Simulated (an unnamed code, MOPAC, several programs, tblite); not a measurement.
Energy against volume for CaO (NiAs type), at fixed shape and fractional coordinates, computed by several methods (PBE and r2SCAN, where shown, with plane waves in the unnamed code); the cell shown is that of r2SCAN. With free coordinates or axes held, a curve is too stiff, and on another method's shape its minimum isn't the method's own volume. The symmetry is P6_3/mmc (No. 194, hexagonal); a = 3.320 Å, c = 5.814 Å in the conventional setting, 13.87 Å³ an atom. Around Ca lie 6 O at 2.41 Å; around O lie 6 Ca at 2.41 Å. Computed, not measured; no magnetism was allowed, and whether the structure is a known phase isn't checked. Energies count from each curve's lowest point; fits are third-order Birch-Murnaghan.

```
Ca O
1.0
     3.31994    0.00000    0.00000
    -1.65997    2.87515    0.00000
     0.00000    0.00000    5.81431
Ca O
2 2
Direct
  0.00000 0.00000 0.00000
  0.00000 0.00000 0.50000
  0.33333 0.66667 0.25000
  0.66667 0.33333 0.75000
```

r2SCAN, on the shape of its own relaxed cell:
```tsv
V (Å³/atom)	E (meV/atom)
13.042	19.67
13.459	4.66
13.875	0.00
14.291	4.16
14.707	15.84
```
V₀ = 13.88 Å³ an atom and B₀ = 113 GPa.

light PBE (260 eV and a coarse mesh), on the shape of the cell shown:
```csv
V (Å³/atom),E (meV/atom)
12.765,93.82
13.320,54.74
13.875,15.46
14.430,0.00
14.985,24.50
15.540,35.69
```
The points scatter about the fit by more than 0.3 meV an atom, since at so low a cutoff the number of plane waves jumps with the volume, so no fit is quoted.

PM7 (MOPAC), on the shape of the cell shown, as a cluster of 72 atoms at the zone centre:
```tsv
V (Å³/atom)	E (meV/atom)
12.210	68.92
13.042	0.00
13.875	15.60
14.707	91.54
15.540	200.71
```
The points scatter about the fit by more than 0.3 meV an atom, so no fit is quoted.

**Question.** PBE, on the shape of its own relaxed cell, gives

| V (Å³/atom) | E (meV/atom) |
| --- | --- |
| 13.367 | 18.10 |
| 13.794 | 4.29 |
| 14.221 | 0.00 |
| 14.647 | 3.82 |
| 15.074 | 14.58 |

What equilibrium volume and bulk modulus follow?

**Answer.** V₀ = 14.22 Å³ an atom and B₀ = 101 GPa.

**Question.** GFN1-xTB (tblite), on the shape of the cell shown, as a cluster of 72 atoms at the zone centre, gives

| V (Å³/atom) | E (meV/atom) |
| --- | --- |
| 12.210 | 53.45 |
| 13.042 | 6.26 |
| 13.875 | 0.00 |
| 14.707 | 22.78 |
| 15.540 | 65.93 |

This method gives a far smaller gap than DFT in a full basis, or none.
What equilibrium volume and bulk modulus follow?

**Answer.** V₀ = 13.60 Å³ an atom and B₀ = 101 GPa.

Wall time of the runs, where recorded: PBE single point in the unnamed code (11 runs, 4 atoms), 0.35 to 0.98 s each on 2 threads; r2SCAN single point in the unnamed code (5 runs, 4 atoms), 2.5 to 3 s each on 2 threads. They ran on Arm Neoverse V2. Each time covers all that its run computed. The hosts were shared with other jobs. The unnamed code was a development build.
